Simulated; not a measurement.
These are results of DFT PBE, scalar-relativistic, plane waves, PAW, not measurements. Settings: cutoff 420 eV, Γ-centred meshes spaced at most about 0.3 Å⁻¹, and about 0.25 Å⁻¹ or finer for metals (2π included), Gaussian smearing. Collinear spin in cells that started with moments and kept them past the coarse steps, no spin elsewhere.

Each of these unrelaxed guesses is relaxed in cell and atoms within its symmetry. A guess keeps its type if space group and coordination stay and the shape of the cell changes little (axis ratios within about 15 %, angles within 6°); the volume may change.

1. Hf3B2Cl4

```cif
data_structure
_symmetry_space_group_name_H-M 'Immm'
_symmetry_Int_Tables_number 71
_cell_length_a 5.4241
_cell_length_b 6.1588
_cell_length_c 8.3770
_cell_angle_alpha 90.000
_cell_angle_beta 90.000
_cell_angle_gamma 90.000
_cell_volume 279.84
loop_
_atom_site_label
_atom_site_type_symbol
_atom_site_symmetry_multiplicity
_atom_site_Wyckoff_symbol
_atom_site_fract_x
_atom_site_fract_y
_atom_site_fract_z
_atom_site_occupancy
Hf1 Hf 2 a 0.00000 0.00000 0.00000 1
Hf2 Hf 4 i 0.50000 0.50000 0.10213 1
B1 B 2 d 0.00000 0.50000 0.00000 1
B2 B 2 c 0.50000 0.50000 0.00000 1
Cl1 Cl 8 n 0.19064 0.09238 0.00000 1
```

2. Ba2AgF6 (collinear spin from parallel moments)

```cif
data_structure
_symmetry_space_group_name_H-M 'Fm-3m'
_symmetry_Int_Tables_number 225
_cell_length_a 8.3883
_cell_length_b 8.3883
_cell_length_c 8.3883
_cell_angle_alpha 90.000
_cell_angle_beta 90.000
_cell_angle_gamma 90.000
_cell_volume 590.23
loop_
_atom_site_label
_atom_site_type_symbol
_atom_site_symmetry_multiplicity
_atom_site_Wyckoff_symbol
_atom_site_fract_x
_atom_site_fract_y
_atom_site_fract_z
_atom_site_occupancy
Ba1 Ba 8 c 0.25000 0.25000 0.75000 1
Ag1 Ag 4 a 0.00000 0.00000 0.00000 1
F1 F 24 e 0.00000 0.00000 0.77350 1
```

Problem. Which keep their type?

Solution. Guess 2 keeps its type.

| guess | kept | start group | end group | V start (Å³/atom) | V end | b/a and c/a, end over start | nearest neighbours start | nearest neighbours end |
| --- | --- | --- | --- | --- | --- | --- | --- | --- |
| 1 | no | Immm | Immm | 15.5 | 37.5 | 1.44, 1.07 | B 2/12, Cl 2, Hf 1/4 | B 2, Cl 1, Hf 1/4 |
| 2 | yes | Fm-3m | Fm-3m | 16.4 | 16.6 | 1.00, 1.00 | Ag 6, Ba 12, F 1 | Ag 6, Ba 12, F 1 |

Neighbours count within 15 % of an atom's shortest distance; end groups are read at 0.02 Å (0.05 Å in metals).

Weakly bound directions are ill-defined at this level, which has no dispersion term (Hf3B2Cl4 Immm). These runs have no spin–orbit coupling, which can matter for Hf. The magnetic state reached may not be the lowest. Cells relaxed within their symmetry can be saddle points.

In counts of neighbours, a slash parts the counts of unlike sites.

Of two of the runs behind this (PBE cell relaxation; inputs of 9 atoms), the shorter took 2.3 min of wall time and the longer 39 min, on one thread of Arm Neoverse N1 or Arm Neoverse V2. Launch command of the longer: `dft run input.yaml --threads 1 --pin off --max-ram 2560MiB --backend cpu --events-out ev --progress --plain --runs-dir out`. The hosts were shared, and the program was a development build.
